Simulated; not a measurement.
Relaxed free-standing sheet of LaSb:

```xyz
2
Lattice="4.4513 0.0000 0.0000 0.0000 4.4513 0.0000 0.0000 0.0000 28.0000" Properties=species:S:1:pos:R:3 pbc="T T F"
La    0.0000    0.0000   13.9985
Sb    2.2257    2.2257   14.0015
```

All numbers below come from an electronic-structure code, DFT PBE+D3(BJ), scalar-relativistic, plane waves, PAW. Cutoff 420 eV; k points 10×10×1 on the computed 2-atom cell (Γ-centred); Gaussian smearing, width 0.10 eV; no spin polarisation. No periodic images along c.

For the sheet, the band gap on the sampled k points is none (metal or semimetal), the work function is 3.38 eV and the bader charges (e) is La1 1.51, Sb2 -1.51.

Spin-orbit coupling is left out, which matters for the bands of heavy elements. Empty f levels come out too low without a Hubbard U and can form the conduction band's edge or flat bands above it. The sheet is a generated trial structure of the square type, which may not exist.

Time and hardware: the PBE+D3(BJ) single point behind this (2 atoms in its input) took 38 s of wall time on 2 threads of AMD EPYC 9R14 (Zen 4), with a peak memory of 0.93 GiB. The host was shared with other jobs. The program was a development build.
